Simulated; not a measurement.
The elements of this relaxed trial crystal are hidden behind letters.

```
lattice vectors (Å)
  -1.6226    1.6226   11.0857
   1.6226   -1.6226   11.0857
   1.6226    1.6226  -11.0857
fractional positions
X 0.9079 0.9079 0.0000
X 0.5000 0.5000 0.0000
X 0.0921 0.0921 0.0000
Z 0.6950 0.6950 0.0000
Z 0.3050 0.3050 0.0000
Q 0.8095 0.8095 0.0000
Q 0.4091 0.4091 0.0000
Q 0.0000 0.0000 0.0000
Q 0.5909 0.5909 0.0000
Q 0.1905 0.1905 0.0000
```

Level of theory: DFT PBE, scalar-relativistic, plane waves, PAW. Plane waves to 420 eV, a 16×16×16 mesh through Γ for the 10-atom cell and 0.10 eV Gaussian smearing; no spin polarisation.

* Space group: I4/mmm (No. 139)
* Conventional cell: a = 3.245 Å, c = 22.171 Å
* Volume per atom: 11.67 Å³
* Density: 7.13 g/cm³
* Formation energy: −1.12 eV/atom
* Gap on the 16×16×16 mesh of the 10-atom cell: 0 eV (the bands overlap slightly)

Energies are uncorrected and count from the elements' standard states at the same level.

**Question.** X is a d-block element of period 4, Z is a d-block element of period 5 and Q is a p-block element of period 2. Which elements are they?

**Answer.** X = Zn, Z = Cd, Q = O, so the formula is Zn3Cd2O5. Density times volume gives a mean mass of 7.13 × 11.67/1.6605 = 50.1 u per atom, and this set has 50.1 u. Zn on a site of symmetry 4mm is surrounded by 1 O at 2.04 Å and 5 O at 2.18–2.29 Å; Cd has 5 O at 2.30–2.31 Å and 1 O at 2.54 Å; O on a site of symmetry 4mm is surrounded by 1 Zn at 2.18 Å, 4 Cd at 2.30 Å and 1 Cd at 2.54 Å; 3 more sites not described. Other sets within the hints have nearly the same mass, so mass alone doesn't settle it; this one was computed.

The zero gap may come from the functional, which often closes small gaps. Symmetry constrained the relaxation, so the result can be a saddle point. Another cell of Zn3Cd2O5 relaxed alike, in Imm2, lies 108 meV/atom lower, so this cell isn't the stable form at this level.

Wall times with 10 atoms in the input, where recorded: PBE single point (3 runs), 12 to 61 s each; PBE cell relaxation (3 runs), 2 to 11 min each. They ran on 4 threads of Intel Xeon at 2.5 GHz (Skylake/Cascade Lake). Launch command: `dft run input.yaml --threads 4 --pin off --max-ram 8192MiB --backend cpu --events-out ev --progress --plain --runs-dir out`. Each time covers all that its run computed. The hosts were shared, and the program was a development build.
